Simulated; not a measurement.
# Two states of CsKVF6

```
CELL_PARAMETERS angstrom
0.07994 4.46682 4.51509
4.55812 0.06564 4.52939
4.61473 4.53772 0.00904
ATOMIC_POSITIONS crystal
F 0.79627 0.21525 0.18968
F 0.19964 0.80622 0.19865
F 0.21546 0.73406 0.81841
F 0.77689 0.24432 0.79877
F 0.19515 0.25808 0.78915
F 0.71310 0.80101 0.22469
K 0.49728 0.51379 0.49447
V 0.02772 0.99870 0.96598
Cs 0.28027 0.23112 0.27064
```

Method: r2SCAN; PAW, plane waves to 500 eV, 4×4×4 (shifted by 0.5, 0.5, 0.5 steps) mesh, fermi-dirac occupations (width 0.1 eV), atoms fixed.

State A: no moments (no spin polarisation). State B: V8 up (collinear spin).

Q: Which state is lower, and how do they differ?

A: State B is lower by 76.2 meV an atom at zero smearing; in free energy at this smearing B lies -63.6 meV an atom from A.

```
state  free energy (meV/atom)  largest moment in a small sphere (μB)  net moment (μB/cell)  gap on mesh (eV)  pressure (GPa)  largest force (eV/Å)
    A                    63.6                                   0.00                  0.00             metal            -4.6                  3.28
    B                     0.0                                   0.80                  1.00              1.02            -4.5                  3.27
```

Origin: a cell with a point defect, so it need not be a known compound. Caveats: the exchange-correlation potential is rough where the density is thin; an odd or shifted mesh can miss the band edges, so this level's true gap may be smaller; atoms or cell far from equilibrium; odd electron count without spin polarisation, so a magnetic state may lie lower; the Fermi level lies in a narrow band between gaps, which spin or distortion may split; correlation that this level lacks may open a gap in such a compound; the k mesh is coarse if the cell is a metal.

Run times: of two timed runs behind this (inputs of 9 atoms), the shorter took 18 s of wall time and the longer 66 s, on 2 threads (processor not recorded). The program was a development build.
